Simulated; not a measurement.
# NaFeAs (P4/nmm): equation of state

One table from this session's results is given with a row withheld; the runs are named, their logs left out.

Program: an electronic-structure code. Level of theory: DFT PBE, scalar-relativistic, plane waves, PAW. These are calculated values, not measurements.

Spin polarisation is switched off on purpose; where the compound carries moments, volume, stiffness and gap are then not the real material's.

### The structure to begin with

The structure is tetragonal, space group P4/nmm (No. 129). Conventional cell: a = 3.918 Å, b = 3.918 Å, c = 6.916 Å, α = 90.00°, β = 90.00°, γ = 90.00°. Around Na (site symmetry 4mm) lie 5 As at 2.99 to 3.23 Å and 4 Fe at 3.10 Å. Fe (site symmetry -4m2) is surrounded by 4 As at 2.34 Å. As (site symmetry 4mm) has 4 Fe at 2.34 Å and 5 Na at 2.99 to 3.23 Å as nearest neighbours.

Structure file:

```
CELL_PARAMETERS angstrom
3.91798 0.00000 0.00000
0.00000 3.91798 0.00000
0.00000 0.00000 6.91621
ATOMIC_POSITIONS crystal
Na 0.50000 0.00000 0.34691
Na 0.00000 0.50000 0.65309
Fe 0.00000 0.00000 0.00000
Fe 0.50000 0.50000 0.00000
As 0.50000 0.00000 0.81451
As 0.00000 0.50000 0.18549
```

An earlier run at PBE left this cell at 17.695 Å³/atom and 0.00 GPa (10×10×6 mesh).

Volume factors to run: 0.980, 1.020, 0.960, 1.040.

The first run:

input.yaml

```yaml
crystal:
  lattice:
    - [3.8916808474, 0.0, 0.0]
    - [0.0, 3.8916808474, 0.0]
    - [0.0, 0.0, 6.8697867295]
  atoms:
    - { symbol: Na, position: [0.5, 0.0, 0.3469090332] }
    - { symbol: Na, position: [0.0, 0.5, 0.6530909668] }
    - { symbol: Fe, position: [0.0, 0.0, 0.0] }
    - { symbol: Fe, position: [0.5, 0.5, 0.0] }
    - { symbol: As, position: [0.5, 0.0, 0.8145107861] }
    - { symbol: As, position: [0.0, 0.5, 0.1854892139] }
basis:
  ecutwfc: 420
  ecutrho_ratio: 4
kpoints:
  mp_grid: { grid: [10, 10, 6] }
hamiltonian:
  xc: pbe
scf:
  occupations: { method: gaussian, width: 0.05 }
output:
  forces: true
  stress: true
  eigenvalues: true
relax:
  f_tol: 0.01
  max_steps: 40
  cell: { stress_tol: 0.1, fix: [volume] }
```

On the command line:

```
> dft run input.yaml --threads 2 --pin off --max-ram 5120MiB --backend cpu --events-out ev --progress --plain --runs-dir out
```

Among the steps run: Volume × 0.980; At 1.020 of the relaxed volume; Scaling the volume by 0.960; Volume × 1.040.

One of the session's tables, all rows but one given; the rest of the session is left out.

It belongs to the step «The fit». 

```
volume (Å³/atom)  energy (meV/atom)  pressure (GPa)
          16.987               4.50            2.18
          17.341               1.06            0.99
          17.695               0.00            0.00
          18.048                  ?               ?
          18.402               3.26           -1.36
```

**Question.** Estimate the row for volume (Å³/atom) = 18.048.

Worked estimate for «energy (meV/atom)». A straight line through the neighbours (17.695, 0.00) and (18.402, 3.26) gives 0.00 + (3.26 − 0.00) × (18.048 − 17.695) / (18.402 − 17.695) = 1.63; a parabola fitted to 3 rows on both sides gives 0.73.

The run gave: energy (meV/atom): 0.88; pressure (GPa): -0.79. In «energy (meV/atom)» the line misses by +0.75 and the parabola by -0.15.

Timing: 5 of the runs behind this (inputs of 6 atoms) needed 24 to 52 s of wall time each (median 26 s), on 2 threads of Intel Xeon 6975P-C (Granite Rapids). The hosts were shared, and the program was a development build.
